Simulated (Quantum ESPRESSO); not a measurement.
# GaP (F-43m): modes at Γ and the response to a field, part 3 of 4

Which modes does GaP (F-43m) have at the zone centre?

Quantum ESPRESSO 7.5; DFT LDA, scalar-relativistic, plane waves, GBRV ultrasoft pseudopotentials.

So far, gap on the k-mesh (eV): step 2 (a first look) 1.49; step 3 (relaxing the cell and atoms) 1.43; step 4 (self-consistent run for the response) 1.43; step 8 (self-consistent run for the response, volume × 0.94) 1.29.

## Step 9: Linear response at Γ, volume × 0.94

It starts from a fresh copy of the ground state of step 8.

File ph.in:

```
phonons
&inputph
   prefix = 'x'
   outdir = './tmp'
   fildyn = 's.dyn'
   tr2_ph = 1.0d-18
   epsil = .true.
/
0.000000000000 0.000000000000 0.000000000000
```

Started as:

```sh
$ OMP_NUM_THREADS=1 mpirun -n 4 ph.x -nk 4 -in ph.in > ph.out
```

What it wrote:

```text
[banners, grids, parts of the stress and lines that vanish by symmetry left out]
[banner, memory and clock lines left out]
Program PHONON v.7.5

     ./tmp/x.save/

     IMPORTANT: XC functional enforced from input :
     Exchange-correlation= PZ
                           (   1   1   0   0   0   0   0)
     Any further DFT definition will be discarded
     Please, verify this is what you really want

     G-vector sticks info

     Reading collected, re-writing distributed wavefunctions in ./tmp/

     Number and degeneracy of irreps per q-point
       N         xq(1)         xq(2)         xq(3)   N irreps
       1   0.000000000   0.000000000   0.000000000       2
        3   3

     Calculation of q =    0.0000000   0.0000000   0.0000000

     phonons

     bravais-lattice index     =            0
     lattice parameter (alat)  =       7.0532  a.u.
     unit-cell volume          =     248.1135 (a.u.)^3
     number of atoms/cell      =            2
     number of atomic types    =            2
     kinetic-energy cut-off    =      55.0000  Ry
     charge density cut-off    =     440.0000  Ry
     convergence threshold     =      1.0E-18
     beta                      =       0.7000
     number of iterations used =            4
     Exchange-correlation= PZ
                           (   1   1   0   0   0   0   0)

     celldm(1)=    7.05324  celldm(2)=    0.00000  celldm(3)=    0.00000
     celldm(4)=    0.00000  celldm(5)=    0.00000  celldm(6)=    0.00000

     crystal axes: (cart. coord. in units of alat)
               a(1) = ( -0.7071  0.0000  0.7071 )
               a(2) = (  0.0000  0.7071  0.7071 )
               a(3) = ( -0.7071  0.7071  0.0000 )

     reciprocal axes: (cart. coord. in units 2 pi/alat)
               b(1) = ( -0.7071 -0.7071  0.7071 )
               b(2) = (  0.7071  0.7071  0.7071 )
               b(3) = ( -0.7071  0.7071 -0.7071 )

     Atoms inside the unit cell:

     Cartesian axes

     site n.  atom      mass           positions (alat units)
        1  Ga     69.7230   tau(    1) = (    0.00000    0.00000    0.00000  )
        2  P      30.9738   tau(    2) = (   -0.35355    0.35355    0.35355  )

     Computing dynamical matrix for
                    q = (   0.0000000   0.0000000   0.0000000 )

     25 Sym.Ops. (with q -> -q+G )

     G cutoff =  554.4595  (  38781 G-vectors)     FFT grid: ( 48, 48, 48)
     G cutoff =  277.2297  (  13635 G-vectors)  smooth grid: ( 36, 36, 36)
     number of k points=    29
                       cart. coord. in units 2pi/alat
        k(    1) = (   0.0000000   0.0000000   0.0000000), wk =   0.0039062
        k(    2) = (  -0.0883883   0.0883883  -0.0883883), wk =   0.0312500
        k(    3) = (  -0.1767767   0.1767767  -0.1767767), wk =   0.0312500
        [... further k-points left out ...]

     PseudoPot. # 1 for Ga read from file:
     ./pseudo/Ga.upf
     Pseudo is Ultrasoft + core correction, Zval = 19.0
     Using radial grid of  871 points,  6 beta functions with:
                l(1) =   0
                l(2) =   0
                l(3) =   1
                l(4) =   1
                l(5) =   2
                l(6) =   2
     Q(r) pseudized with  8 coefficients,  rinner =    1.250   1.250   1.250
                                                       1.250   1.250

     PseudoPot. # 2 for P  read from file:
     ./pseudo/P.upf
     Pseudo is Ultrasoft + core correction, Zval =  5.0
     Using radial grid of  903 points,  6 beta functions with:
                l(1) =   0
                l(2) =   0
                l(3) =   1
                l(4) =   1
                l(5) =   2
                l(6) =   2
     Q(r) pseudized with  8 coefficients,  rinner =    1.300   1.300   1.300
                                                       1.300   1.300

     Mode symmetry, T_d (-43m)  point group:

     Electric field:
     Dielectric constant
     Born effective charges as d Force / d E

     Atomic displacements:
     There are    2 irreducible representations

     Representation     1      3 modes -  To be done

     Representation     2      3 modes -  To be done

     Alpha used in Ewald sum =   2.8000

     Electric Fields Calculation

      iter #   1   av.it.:   8.9
      thresh= 1.000E-02 alpha_mix =  0.700 |ddv_scf|^2 =  1.307E-07

      iter #   2   av.it.:  20.8
      thresh= 3.615E-05 alpha_mix =  0.700 |ddv_scf|^2 =  8.146E-09

      iter #   3   av.it.:  19.6
      thresh= 9.025E-06 alpha_mix =  0.700 |ddv_scf|^2 =  6.392E-11

      iter #   4   av.it.:  21.9
      thresh= 7.995E-07 alpha_mix =  0.700 |ddv_scf|^2 =  6.910E-13

      iter #   5   av.it.:  20.0
      thresh= 8.313E-08 alpha_mix =  0.700 |ddv_scf|^2 =  3.240E-14

      iter #   6   av.it.:  20.8
      thresh= 1.800E-08 alpha_mix =  0.700 |ddv_scf|^2 =  7.379E-17

      iter #   7   av.it.:  22.2
      thresh= 8.590E-10 alpha_mix =  0.700 |ddv_scf|^2 =  3.768E-18

      iter #   8   av.it.:  22.4
      thresh= 1.941E-10 alpha_mix =  0.700 |ddv_scf|^2 =  1.295E-20

     End of electric fields calculation

          Dielectric constant in cartesian axis

          (      10.998904742       0.000000000       0.000000000 )
          (       0.000000000      10.998904742       0.000000000 )
          (      -0.000000000      -0.000000000      10.998904742 )

          Effective charges (d Force / dE) in cartesian axis without acoustic sum rule applied (asr)

           atom    1  Ga    Mean Z*:        1.93893
      Ex  (        1.93893       -0.00000        0.00000 )
      Ey  (        0.00000        1.93893       -0.00000 )
      Ez  (       -0.00000       -0.00000        1.93893 )
           atom    2  P     Mean Z*:       -2.05897
      Ex  (       -2.05897        0.00000       -0.00000 )
      Ey  (        0.00000       -2.05897        0.00000 )
      Ez  (       -0.00000        0.00000       -2.05897 )

          Effective charges Sum: Mean:       -0.12004
             -0.12004        0.00000       -0.00000
             -0.00000       -0.12004       -0.00000
             -0.00000       -0.00000       -0.12004

          Effective charges (d Force / dE) in cartesian axis with asr applied:
           atom    1  Ga    Mean Z*:        1.99895
      E*x (        1.99895       -0.00000        0.00000 )
      E*y (        0.00000        1.99895       -0.00000 )
      E*z (        0.00000       -0.00000        1.99895 )
           atom    2  P     Mean Z*:       -1.99895
      E*x (       -1.99895        0.00000       -0.00000 )
      E*y (       -0.00000       -1.99895        0.00000 )
      E*z (       -0.00000        0.00000       -1.99895 )

     Representation #   1 modes #   1   2   3

     Self-consistent Calculation

      iter #   1   av.it.:   7.7
      thresh= 1.000E-02 alpha_mix =  0.700 |ddv_scf|^2 =  3.373E-08

      iter #   2   av.it.:  22.0
      thresh= 1.837E-05 alpha_mix =  0.700 |ddv_scf|^2 =  2.082E-09

      iter #   3   av.it.:  21.0
      thresh= 4.563E-06 alpha_mix =  0.700 |ddv_scf|^2 =  5.459E-11

      iter #   4   av.it.:  21.4
      thresh= 7.388E-07 alpha_mix =  0.700 |ddv_scf|^2 =  2.028E-13

      iter #   5   av.it.:  22.8
      thresh= 4.504E-08 alpha_mix =  0.700 |ddv_scf|^2 =  6.306E-15

      iter #   6   av.it.:  22.5
      thresh= 7.941E-09 alpha_mix =  0.700 |ddv_scf|^2 =  2.519E-17

[...]
End of self-consistent calculation

     Convergence has been achieved

     Representation #   2 modes #   4   5   6

     Self-consistent Calculation

[...]
iter #   3   av.it.:  23.3
      thresh= 2.985E-05 alpha_mix =  0.700 |ddv_scf|^2 =  2.273E-09

      iter #   4   av.it.:  23.8
      thresh= 4.768E-06 alpha_mix =  0.700 |ddv_scf|^2 =  7.714E-12

      iter #   5   av.it.:  22.6
      thresh= 2.777E-07 alpha_mix =  0.700 |ddv_scf|^2 =  5.538E-13

      iter #   6   av.it.:  22.3
      thresh= 7.442E-08 alpha_mix =  0.700 |ddv_scf|^2 =  9.907E-15

      iter #   7   av.it.:  23.0
      thresh= 9.954E-09 alpha_mix =  0.700 |ddv_scf|^2 =  2.963E-16

      iter #   8   av.it.:  22.3
      thresh= 1.721E-09 alpha_mix =  0.700 |ddv_scf|^2 =  2.208E-18

      iter #   9   av.it.:  23.4
      thresh= 1.486E-10 alpha_mix =  0.700 |ddv_scf|^2 =  2.258E-20

     End of self-consistent calculation

     Convergence has been achieved

     Number of q in the star =    1
     List of q in the star:
          1   0.000000000   0.000000000   0.000000000

          Dielectric constant in cartesian axis

          (      10.998904742       0.000000000       0.000000000 )
          (       0.000000000      10.998904742       0.000000000 )
          (      -0.000000000      -0.000000000      10.998904742 )

          Effective charges (d Force / dE) in cartesian axis without acoustic sum rule applied (asr)

           atom    1  Ga    Mean Z*:        1.93893
      Ex  (        1.93893       -0.00000        0.00000 )
      Ey  (        0.00000        1.93893       -0.00000 )
      Ez  (       -0.00000       -0.00000        1.93893 )
           atom    2  P     Mean Z*:       -2.05897
      Ex  (       -2.05897        0.00000       -0.00000 )
      Ey  (        0.00000       -2.05897        0.00000 )
      Ez  (       -0.00000        0.00000       -2.05897 )

          Effective charges Sum: Mean:       -0.12004
             -0.12004        0.00000       -0.00000
             -0.00000       -0.12004       -0.00000
             -0.00000       -0.00000       -0.12004

          Effective charges (d Force / dE) in cartesian axis with asr applied:
           atom    1  Ga    Mean Z*:        1.99895
      E*x (        1.99895       -0.00000        0.00000 )
      E*y (        0.00000        1.99895       -0.00000 )
      E*z (        0.00000       -0.00000        1.99895 )
           atom    2  P     Mean Z*:       -1.99895
      E*x (       -1.99895        0.00000       -0.00000 )
      E*y (       -0.00000       -1.99895        0.00000 )
      E*z (       -0.00000        0.00000       -1.99895 )

     Diagonalizing the dynamical matrix

     q = (    0.000000000   0.000000000   0.000000000 )

 **************************************************************************
     freq (    1) =      -0.258412 [THz] =      -8.619683 [cm-1]
     freq (    2) =      -0.258412 [THz] =      -8.619683 [cm-1]
     freq (    3) =      -0.258412 [THz] =      -8.619683 [cm-1]
     freq (    4) =      11.818592 [THz] =     394.225811 [cm-1]
     freq (    5) =      11.818592 [THz] =     394.225811 [cm-1]
     freq (    6) =      11.818592 [THz] =     394.225811 [cm-1]
 **************************************************************************

     Mode symmetry, T_d (-43m)  point group:

     freq (   1-   3) =         -8.6  [cm-1]   --> T_2  G_15 P_4   I+R
     freq (   4-   6) =        394.2  [cm-1]   --> T_2  G_15 P_4   I+R
```

It took 2.2 min on 4 MPI ranks of Intel Xeon Platinum 8375C at 2.90GHz (Ice Lake), shared host.

Read from the output:

* miss of the charge sum rule: 0.1200 e
* largest acoustic frequency at the zone centre before the sum rule: -8.62 cm⁻¹
* highest optical zone-centre mode (no LO-TO term): 394.2 cm⁻¹
* lowest optical zone-centre mode: 394.2 cm⁻¹
* mean high-frequency dielectric constant: 11.00
* largest Born charge in size (third of the trace): 2.059 e

Born charge (rows field, columns displacement), before the sum rule (e), principal values of the symmetric part by kind of site:

```csv
atom,atoms with these values,low,middle,high,mean
Ga1,1,1.94,1.94,1.94,1.94
P2,1,-2.06,-2.06,-2.06,-2.06
```

In full for P2:

```
-2.06  0.00  0.00
 0.00 -2.06  0.00
 0.00  0.00 -2.06
```

High-frequency dielectric tensor:

```
11.00  0.00  0.00
 0.00 11.00  0.00
 0.00  0.00 11.00
```

The highest optical mode without the LO-TO term lies at 394.2 cm⁻¹.

## Step 10: Ground state, volume × 0.97

File scf.in:

```
&control
   calculation = 'scf'
   prefix = 'x'
   outdir = './tmp'
   pseudo_dir = './pseudo'
   tprnfor = .true.
   tstress = .true.
/
&system
   ibrav = 0
   nat = 2
   ntyp = 2
   ecutwfc = 55.0
   ecutrho = 440.0
   occupations = 'fixed'
   nbnd = 14
/
&electrons
   conv_thr = 1.0d-12
   mixing_beta = 0.7
   electron_maxstep = 100
/
ATOMIC_SPECIES
 Ga     69.7230  Ga.upf
 P      30.9738  P.upf
CELL_PARAMETERS angstrom
    -2.666997024    0.000000000    2.666997024
     0.000000000    2.666997024    2.666997024
    -2.666997024    2.666997024    0.000000000
ATOMIC_POSITIONS crystal
 Ga     0.000000000   0.000000000   0.000000000
 P      0.250000000   0.250000000   0.250000000
K_POINTS automatic
 8 8 8 0 0 0
```

Started as:

```sh
$ OMP_NUM_THREADS=1 mpirun -n 4 pw.x -nk 4 -in scf.in > scf.out
```

What it wrote:

```text
[banners, grids, parts of the stress and lines that vanish by symmetry left out]
[banner, memory and clock lines left out]
Program PWSCF v.7.5

[...]
kinetic-energy cutoff     =      55.0000  Ry
     charge density cutoff     =     440.0000  Ry
     scf convergence threshold =      1.0E-12
[...]
Exchange-correlation=  SLA  PZ   NOGX NOGC
                           (   1   1   0   0   0   0   0)
[...]
24 Sym. Ops. (no inversion) found
[...]
number of k points=    29
[...]
End of self-consistent calculation
[...]
highest occupied, lowest unoccupied level (ev):     8.3690    9.7323
!    total energy              =    -430.59525060 Ry
[...]
convergence has been achieved in  14 iterations
[...]
atom    1 type  1   force =     0.00000000    0.00000000   -0.00000000
     atom    2 type  2   force =    -0.00000000   -0.00000000    0.00000000
     Total force =     0.000000     Total SCF correction =     0.000000
[...]
total   stress  (Ry/bohr**3)                   (kbar)     P=       31.70
[...]
XML data file, charge density, pseudopotentials, collected wavefunctions
```

The job ended after 8 s (4 MPI ranks).

Read from the output:

* volume per atom: 18.97 Å³
* pressure: 3.17 GPa
* gap on the k-mesh: 1.363 eV

## Step 11: Linear response at Γ, volume × 0.97

It starts from a fresh copy of the ground state of step 10.

ph.in is that of step 9.

Started as:

```sh
$ OMP_NUM_THREADS=1 mpirun -n 4 ph.x -nk 4 -in ph.in > ph.out
```

What it wrote:

```text
[banners, grids, parts of the stress and lines that vanish by symmetry left out]
[banner, memory and clock lines left out]
Program PHONON v.7.5

[...]
Exchange-correlation= PZ
                           (   1   1   0   0   0   0   0)
[...]
kinetic-energy cut-off    =      55.0000  Ry
     charge density cut-off    =     440.0000  Ry
     convergence threshold     =      1.0E-18
[...]
Exchange-correlation= PZ
                           (   1   1   0   0   0   0   0)
[...]
q = (   0.0000000   0.0000000   0.0000000 )
     25 Sym.Ops. (with q -> -q+G )
     G cutoff =  566.1946  (  39957 G-vectors)     FFT grid: ( 48, 48, 48)
     G cutoff =  283.0973  (  14163 G-vectors)  smooth grid: ( 36, 36, 36)
     number of k points=    29
[...]
Mode symmetry, T_d (-43m)  point group:
[...]
Dielectric constant
[...]
End of electric fields calculation
          Dielectric constant in cartesian axis
[...]
Ey  (        0.00000        1.99152       -0.00000 )
      Ez  (       -0.00000        0.00000        1.99152 )
           atom    2  P     Mean Z*:       -2.11419
      Ex  (       -2.11419       -0.00000       -0.00000 )
      Ey  (       -0.00000       -2.11419       -0.00000 )
      Ez  (       -0.00000        0.00000       -2.11419 )
          Effective charges Sum: Mean:       -0.12266
[...]
Effective charges (d Force / dE) in cartesian axis with asr applied:
           atom    1  Ga    Mean Z*:        2.05285
[...]
atom    2  P     Mean Z*:       -2.05285
[...]
q = (    0.000000000   0.000000000   0.000000000 )
[...]
freq (    1) =      -0.256046 [THz] =      -8.540783 [cm-1]
     freq (    2) =      -0.256046 [THz] =      -8.540783 [cm-1]
     freq (    3) =      -0.256046 [THz] =      -8.540783 [cm-1]
     freq (    4) =      11.379577 [THz] =     379.581819 [cm-1]
     freq (    5) =      11.379577 [THz] =     379.581819 [cm-1]
     freq (    6) =      11.379577 [THz] =     379.581819 [cm-1]
[...]
Mode symmetry, T_d (-43m)  point group:
     freq (   1-   3) =         -8.5  [cm-1]   --> T_2  G_15 P_4   I+R
     freq (   4-   6) =        379.6  [cm-1]   --> T_2  G_15 P_4   I+R
```

Wall time 2.2 min (4 MPI ranks); 8.7 min of CPU time.

This step gave:

```yaml
miss_of_the_charge_sum_rule: 0.1227 e
largest_acoustic_frequency_at_the_zone_centre_before_the_sum_rule: -8.54 cm⁻¹
highest_optical_zone_centre_mode_no_lo_to_term: 379.6 cm⁻¹
lowest_optical_zone_centre_mode: 379.6 cm⁻¹
mean_high_frequency_dielectric_constant: 11.24
largest_born_charge_in_size_third_of_the_trace: 2.114 e
```

Born charge (rows field, columns displacement), before the sum rule (e), principal values of the symmetric part by kind of site:

```csv
atom,atoms with these values,low,middle,high,mean
Ga1,1,1.99,1.99,1.99,1.99
P2,1,-2.11,-2.11,-2.11,-2.11
```

In full for Ga1:

```
1.99 0.00 0.00
0.00 1.99 0.00
0.00 0.00 1.99
```

The highest optical mode without the LO-TO term lies at 379.6 cm⁻¹, -14.7 from the run before.

## Step 12: Self-consistent run for the response, volume × 1.03

Changes to scf.in since step 10:

```diff
@@ -26,5 +26,5 @@
 CELL_PARAMETERS angstrom
-    -2.666997024    0.000000000    2.666997024
-     0.000000000    2.666997024    2.666997024
-    -2.666997024    2.666997024    0.000000000
+    -2.720890272    0.000000000    2.720890272
+     0.000000000    2.720890272    2.720890272
+    -2.720890272    2.720890272    0.000000000
 ATOMIC_POSITIONS crystal
```

Started as:

```sh
$ OMP_NUM_THREADS=1 mpirun -n 4 pw.x -nk 4 -in scf.in > scf.out
```

What it wrote:

```text
[banners, grids, parts of the stress and lines that vanish by symmetry left out]
[banner, memory and clock lines left out]
Program PWSCF v.7.5

[...]
kinetic-energy cutoff     =      55.0000  Ry
     charge density cutoff     =     440.0000  Ry
     scf convergence threshold =      1.0E-12
[...]
Exchange-correlation=  SLA  PZ   NOGX NOGC
                           (   1   1   0   0   0   0   0)
[...]
24 Sym. Ops. (no inversion) found
[...]
number of k points=    29
[...]
End of self-consistent calculation
[...]
highest occupied, lowest unoccupied level (ev):     7.5435    9.0268
!    total energy              =    -430.59561265 Ry
[...]
convergence has been achieved in  15 iterations
[...]
atom    1 type  1   force =     0.00000000    0.00000000    0.00000000
     atom    2 type  2   force =     0.00000000   -0.00000000   -0.00000000
     Total force =     0.000000     Total SCF correction =     0.000000
[...]
total   stress  (Ry/bohr**3)                   (kbar)     P=      -23.12
[...]
XML data file, charge density, pseudopotentials, collected wavefunctions
```

Wall time 8.6 s (4 MPI ranks).

Numbers from this step:

* volume per atom: 20.14 Å³
* pressure: -2.312 GPa
* gap on the k-mesh: 1.483 eV

(Part 3 of 4 ends here.)

[Host names and launcher messages were left out of these logs when they were recorded.]

[Logs are printed without paths, hosts, clocks, repeated set-up lines and the standing remarks that a program may print on its own settings, such as how far it seeks lower states.]

[Hosts, paths, dates, database ids (printed as entryN), source tags and the programs' standing remarks are cut or masked in the printed files.]
